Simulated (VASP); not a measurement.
# Pd (an interface model) in VASP: further runs, part 2 of 2

VASP 6.6.1. The steps go on from the part before.

## Step 3: Single point, PBEsol

This run uses another cell than the first one, of 14.55 Å³/atom, 1.002 times its volume.

Contents of INCAR:

```
PREC     = Accurate       # precision mode
ENCUT    = 520            # plane-wave cutoff, eV
EDIFF    = 1E-7           # SCF threshold, eV
ISMEAR   = 1              # smearing method
SIGMA    = 0.1            # smearing width, eV
LREAL    = False          # projectors in reciprocal space
LASPH    = True           # aspherical terms in the spheres
NELM     = 80             # most SCF steps
ALGO     = Normal         # electronic algorithm
ISIF     = 2              # what is computed and relaxed
LWAVE    = False          # write WAVECAR
LCHARG   = True           # write CHGCAR
GGA      = PS             # functional
LVHAR    = True         
KPAR     = 4
```

Contents of KPOINTS:

```
Automatic mesh
0
Gamma
  19 19 3
```

Contents of POSCAR:

```
Pd                                      
1.0
    2.7381720000      0.0000000000      0.0000000000
   -1.3690860500      2.3713265700      0.0000000000
    0.0000000000      0.0000000000     26.8841240057
  Pd            
    12
Direct
     0.0000000000000000    0.0000000000000000    0.0000000000000000
     0.3333330000000032    0.6666669999999968    0.0836430867587625
     0.6666669999999968    0.3333330000000032    0.1667850773714466
     0.0000000000000000    0.0000000000000000    0.2499999899999992
     0.3333330000000032    0.6666669999999968    0.3332149026285518
     0.6666669999999968    0.3333330000000032    0.4163568932412429
     0.0000000000000000    1.0000000000000000    0.4999999799999983
     0.6666669999999968    0.3333330000000032    0.5836430667587608
     0.3333330000000032    0.6666669999999968    0.6667850573714520
     0.0000000000000000    0.0000000000000000    0.7499999699999975
     0.6666669999999968    0.3333330000000032    0.8332148826285501
     0.3333330000000032    0.6666669999999968    0.9163568732412414
```

Potentials or basis: VASP PAW PBE potentials, release 64 (Pd).

On the command line:

```sh
> cat potpaw_PBE.64/Pd/POTCAR > POTCAR
> mpirun -np 4 vasp_std > vasp.out
```

OUTCAR:

```text
PREC = Accurate
   ENCUT = 520
   EDIFF = 1E-7
   ISMEAR = 1
   LREAL = False
   LASPH = True
   NELM = 80
   ISIF = 2
   GGA = PS

 ion  position               nearest neighbor table
   1  0.000  0.000  0.000-   2 2.75  12 2.75   2 2.75   2 2.75  12 2.75  12 2.75
   2  0.333  0.667  0.084-   3 2.74   3 2.74   3 2.74   1 2.75   1 2.75   1 2.75
   3  0.667  0.333  0.167-   2 2.74   2 2.74   2 2.74   4 2.74   4 2.74   4 2.74
   4  0.000  0.000  0.250-   3 2.74   5 2.74   3 2.74   5 2.74   3 2.74   5 2.74
   5  0.333  0.667  0.333-   6 2.74   6 2.74   6 2.74   4 2.74   4 2.74   4 2.74
   6  0.667  0.333  0.416-   5 2.74   5 2.74   5 2.74   7 2.75   7 2.75   7 2.75
   7  0.000  0.000  0.500-   6 2.75   8 2.75   6 2.75   8 2.75   6 2.75   8 2.75
   8  0.667  0.333  0.584-   9 2.74   9 2.74   9 2.74   7 2.75   7 2.75   7 2.75
   9  0.333  0.667  0.667-   8 2.74   8 2.74   8 2.74  10 2.74  10 2.74  10 2.74
  10  0.000  0.000  0.750-   9 2.74  11 2.74   9 2.74  11 2.74   9 2.74  11 2.74
  11  0.667  0.333  0.833-  12 2.74  12 2.74  12 2.74  10 2.74  10 2.74  10 2.74
  12  0.333  0.667  0.916-  11 2.74  11 2.74  11 2.74   1 2.75   1 2.75   1 2.75

  LATTYP: Found a hexagonal cell.
 ALAT       =     2.7381720000
 C/A-ratio  =     9.8182743837

  Lattice vectors:

 A1 = (   2.7381720000,   0.0000000000,   0.0000000000)
 A2 = (  -1.3690860500,   2.3713265700,   0.0000000000)
 A3 = (   0.0000000000,   0.0000000000,  26.8841240057)

Analysis of symmetry for initial positions (statically):
=====================================================================
 Subroutine PRICEL returns:
 Original cell was already a primitive cell.

 Routine SETGRP: Setting up the symmetry group for a
 hexagonal supercell.

 Subroutine GETGRP returns: Found 24 space group operations
 (whereof 12 operations were pure point group operations)
 out of a pool of 24 trial point group operations.

The static configuration has the point symmetry D_3h.
 The point group associated with its full space group is D_6h.

Analysis of symmetry for dynamics (positions and initial velocities):
=====================================================================
 Subroutine PRICEL returns:
 Original cell was already a primitive cell.

 Routine SETGRP: Setting up the symmetry group for a
 hexagonal supercell.

 Subroutine GETGRP returns: Found 24 space group operations
 (whereof 12 operations were pure point group operations)
 out of a pool of 24 trial point group operations.

The dynamic configuration has the point symmetry D_3h.
 The point group associated with its full space group is D_6h.

 Subroutine INISYM returns: Found 24 space group operations
 (whereof 12 operations are pure point group operations),
 and found     1 'primitive' translations

----------------------------------------------------------------------------------------

                                     Primitive cell

  volume of cell :     174.5613

  direct lattice vectors                    reciprocal lattice vectors
     2.738172000  0.000000000  0.000000000     0.365207153  0.210852451  0.000000000
    -1.369086050  2.371326570  0.000000000     0.000000000  0.421704886  0.000000000
     0.000000000  0.000000000 26.884124006     0.000000000  0.000000000  0.037196674
[... 83 lines left out ...]
  0.263158  0.105263  0.000000     12.000000
  0.315789  0.105263  0.000000     12.000000
 [... further k-points ...]
   k-points           NKPTS =     80   k-points in BZ     NKDIM =     80   number of bands    NBANDS=     72
   number of dos      NEDOS =    301   number of ions     NIONS =     12
   total plane-waves  NPLWV =  80000
   dimension x,y,z NGX =    20 NGY =   20 NGZ =  200
   dimension x,y,z NGXF=    40 NGYF=   40 NGZF=  400
   ions per type =              12
   NGX,Y,Z   is equivalent  to a cutoff of  12.14, 12.14, 12.37 a.u.
   NGXF,Y,Z  is equivalent  to a cutoff of  24.29, 24.29, 24.74 a.u.
 SYSTEM =  unknown system
   PREC   = accura    normal or accurate (medium, high low for compatibility)
   ISTART =      0    job   : 0-new  1-cont  2-samecut
   ICHARG =      2    charge: 1-file 2-atom 10-const
   ISPIN  =      1    spin polarized calculation?
   LNONCOLLINEAR =      F non collinear calculations
   LSORBIT =      F    spin-orbit coupling
   LASPH  =      T    aspherical Exc in radial PAW
   ENCUT  =  520.0 eV  38.22 Ry    6.18 a.u.   5.09  5.09 49.99*2*pi/ulx,y,z
   NELM   =     80;   NELMIN=  2; NELMDL= -5     # of ELM steps
   EDIFF  = 0.1E-06   stopping-criterion for ELM
   LREAL  =      F    real-space projection
   EDIFFG = 0.1E-05   stopping-criterion for IOM
   NSW    =      0    number of steps for IOM
   IBRION =     -1    ionic relax: 0-MD 1-quasi-New 2-CG
   NFREE  =      0    steps in history (QN), initial steepest desc. (CG)
   ISIF   =      2    stress and relaxation
   ISYM   =      2    0-nonsym 1-usesym 2-fastsym
   POTIM  = 0.5000    time-step for ionic-motion
   TEBEG  =    0.0;   TEEND  =   0.0 temperature during run
   PSTRESS=    0.0 pullay stress
   NELECT =     120.0000    total number of electrons
   NUPDOWN=      -1.0000    fix difference up-down
   EMIN   =  10.00;   EMAX   =-10.00  energy-range for DOS
   EFERMI =   0.00;   METHOD = LEGACY
   ISMEAR =     1;   SIGMA  =   0.10  broadening in eV -4-tet -1-fermi 0-gaus
   EFERMI_NEDOS =   21; number of points for ismear=-14 and -15
   IALGO  =     38    algorithm
   IMIX   =      4    mixing-type and parameters
     AMIX     =   0.40;   BMIX     =  1.00
     AMIX_MAG =   1.60;   BMIX_MAG =  1.00
  volume/ion in A,a.u.               =      14.55        98.17
  Fermi-wavevector in a.u.,A,eV,Ry     =   1.444838  2.730349 28.402948  2.087558
  Thomas-Fermi vector in A             =   2.563088
   LORBIT       =      0    0 simple, 1 ext, 2 COOP (PROOUT), +10 PAW based schemes
   GGA     = PS    functional components
   LHFCALC =     F    Hartree Fock is set to
   AEXX    =    0.0000 exact exchange contribution
   IVDW    =     0    specifies the selected vdW correction
   LEPSILON=     F    determine dielectric tensor
   LRPA    =     F    only Hartree local field effects (RPA)
 non-spin polarized calculation
 Methfessel and Paxton  Order N= 1 SIGMA  =   0.10
  energy-cutoff  :      520.00
  volume of cell :      174.56
 maximum number of plane-waves:      4739
   NGX = 11   NGY = 11   NGZ = 99

 number of electron     120.0000014 magnetization

 Free energy of the ion-electron system (eV)
  ---------------------------------------------------
  ext. energy  EPLUGINS =         0.00000000
  ---------------------------------------------------
  free energy    TOTEN  =       -71.44600676 eV

  energy without entropy =      -71.44157913  energy(sigma->0) =      -71.44453088

 E-fermi :   9.8639     XC(G=0): -13.4660

 val. band max:        9.8629216993   @ k =   0.4211  -0.0000   0.0000
 cond. band min:       9.8642567859   @ k =   0.1053   0.0526   0.3333
 fundamental gap:      0.0013350867
 Fermi energy:         9.8639078930

 k-point     1 :       0.0000    0.0000    0.0000
  band No.  band energies     occupation
      1       2.5079      2.00000
      2       2.7534      2.00000
      3       2.7673      2.00000
      4       3.4409      2.00000
      5       3.4477      2.00000
      6       4.2145      2.00000
[... 1789 lines left out ...]
     71      15.6606      0.00000
     72      17.6709      0.00000

 [... further k-points ...]
[... 5 lines left out ...]
  --------------------------------------------------------------------------------------
  -------------------------------------------------------------------------------------
  Total       -0.3702589     -0.3702589      0.0062756      0.0000000     -0.0000000     -0.0000000
  in kB       -3.3983497     -3.3983499      0.0575990      0.0000001     -0.0000000     -0.0000000
  external PRESSURE =      -2.2463668 kB  Pullay stress =       0.0000000 kB

 VOLUME and BASIS-vectors are now :
 -----------------------------------------------------------------------------
  energy-cutoff  :      520.00
  volume of cell :      174.56
      direct lattice vectors                 reciprocal lattice vectors
     2.738172000  0.000000000  0.000000000     0.365207153  0.210852451  0.000000000
    -1.369086050  2.371326570  0.000000000     0.000000000  0.421704886  0.000000000
     0.000000000  0.000000000 26.884124006     0.000000000  0.000000000  0.037196674

 POSITION                                       TOTAL-FORCE (eV/Angst)
 -----------------------------------------------------------------------------------
      0.00000      0.00000      0.00000         0.000000      0.000000      0.000000
     -0.00000      1.58089      2.24867         0.000000      0.000000     -0.000024
      1.36909      0.79044      4.48387        -0.000000     -0.000000      0.008290
      0.00000      0.00000      6.72103         0.000000      0.000000      0.000000
     -0.00000      1.58089      8.95819         0.000000      0.000000     -0.008290
      1.36909      0.79044     11.19339        -0.000000      0.000000      0.000024
      0.00000      0.00000     13.44206        -0.000000      0.000000      0.000000
      1.36909      0.79044     15.69073        -0.000000     -0.000000     -0.000024
     -0.00000      1.58089     17.92593         0.000000      0.000000      0.008290
      0.00000      0.00000     20.16309         0.000000      0.000000      0.000000
      1.36909      0.79044     22.40025        -0.000000     -0.000000     -0.008290
     -0.00000      1.58089     24.63545         0.000000      0.000000      0.000024
 -----------------------------------------------------------------------------------
    total drift:                                0.000000      0.000000      0.001181

  FREE ENERGIE OF THE ION-ELECTRON SYSTEM (eV)
  ---------------------------------------------------
  free  energy   TOTEN  =       -71.4460067630 eV

  energy  without entropy=      -71.4415791267  energy(sigma->0) =      -71.44453088
```

Run time: 4.9 min. Hardware: 4 MPI ranks of Intel Xeon 6975P-C (Granite Rapids), shared host; peak memory 0.72 GiB.

What came out:

```
Free energy            : -71.4460 eV
Pressure               : -0.2 GPa
Largest force          : 0.008 eV/Å
Band gap on the k mesh : none (metal or under the smearing width)
```

Forces in eV/Å, atoms in the order of the input:
```
Pd   0.000  0.000  0.000
Pd   0.000  0.000  0.000
Pd   0.000  0.000  0.008
Pd   0.000  0.000  0.000
Pd   0.000  0.000 -0.008
Pd   0.000  0.000  0.000
Pd   0.000  0.000  0.000
Pd   0.000  0.000  0.000
Pd   0.000  0.000  0.008
Pd   0.000  0.000  0.000
Pd   0.000  0.000 -0.008
Pd   0.000  0.000  0.000
```

Stress tensor (GPa, compression positive):
```
-0.34  0.00  0.00
 0.00 -0.34  0.00
 0.00  0.00  0.01
```

Levels at points of the mesh, in eV from the Fermi level:
| k point | band 56 | band 57 | band 58 | band 59 | band 60 | band 61 | band 62 | band 63 | band 64 | band 65 |
| --- | --- | --- | --- | --- | --- | --- | --- | --- | --- | --- |
| (0.00, 0.00, 0.00) | -1.10 | -1.10 | -0.95 | -0.95 | -0.65 | -0.65 | -0.54 | -0.54 | -0.25 | -0.25 |

Caveat: the PAW data sets were made with another functional, which shifts forces and pressure a little.
